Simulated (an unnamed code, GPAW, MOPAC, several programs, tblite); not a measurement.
## TiOSe (Janus 1T monolayer) from semi-empirical methods to plane-wave DFT

A free-standing Janus 1T monolayer of TiOSe, relaxed with r2SCAN in the unnamed code, was computed with several methods. The sheet's in-plane cell has a = 3.225 Å, b = 3.225 Å (γ = 120.0°), and its outermost atoms lie 2.46 Å apart along the normal. Around Ti lie 3 O at 2.00 Å and 3 Se at 2.55 Å; around O lie 3 Ti at 2.00 Å; around Se lie 3 Ti at 2.55 Å. These are computed values for a spin-unpolarised cell that may be hypothetical; none is a measurement.

```xyz
3
Lattice="3.2245 0.0000 0.0000 -1.6123 2.7925 0.0000 0.0000 0.0000 29.7246" Properties=species:S:1:pos:R:3 pbc="T T F"
Ti    0.0000    0.0000    9.3359
O     0.0000    1.8617   10.0643
Se    1.6123    0.9308    7.5998
```
Two periodic directions, a and b.

Gaps and times are for a single point on this cell. Times are rough, from shared hosts (Arm Neoverse V1), and each method has its own mesh and cell size. PM7 (MOPAC): levels, charges or heat of formation failed a check of plausibility, so no values are given. PM6 (MOPAC), PM7 (MOPAC), GFN1-xTB (tblite), GFN2-xTB (tblite) treat a cluster of cells at its zone centre, which samples few k points: where these miss a band edge, the gap comes out too large for that reason alone. Gaps from k meshes are read at a limited set of points (mesh, symmetry points, PBE's band edges), so each method's own least gap may be somewhat smaller. xTB and the PM methods were fitted mostly to molecules, and can miss a solid's gap by electronvolts. Minimal bases can be far off for gaps. GLLB-SC's gap includes the derivative discontinuity. d marks a direct gap, i an indirect one (no mark: not told apart), a dash a value that wasn't computed or didn't pass its checks.

| method | kind | gap (eV) | atoms computed | processor time |
| --- | --- | --- | --- | --- |
| GFN1-xTB (tblite) | tight binding | 0.15 | 27 | – |
| GFN2-xTB (tblite) | tight binding | 0.03 | 27 | – |
| PM7 (MOPAC) | semi-empirical | – | 27 | – |
| PM6 (MOPAC) | semi-empirical | 4.54 | 27 | – |
| light PBE (260 eV and a coarse mesh) | light plane-wave | 0.18 i | 3 | 4.4 s |
| PBE/single zeta (GPAW) | small basis | 0.20 i | 3 | – |
| PBE | semilocal | 0.17 i | 3 | 15 s |
| r2SCAN | semilocal | 0.31 i | 3 | 41 s |
| GLLB-SC (GPAW) | model potential | 0.53 | 3 | – |

Against r2SCAN (0.31 eV) and with closed or daggered gaps left aside, the nearest gap at the points sampled is that of PBE/single zeta (GPAW) (-0.11 eV) and the farthest that of PM6 (MOPAC) (+4.23 eV). r2SCAN is only a yardstick of convenience: semilocal gaps usually lie below measured ones, which GLLB-SC and hybrids aim to mend.

The runs are scalar-relativistic, without spin-orbit coupling.
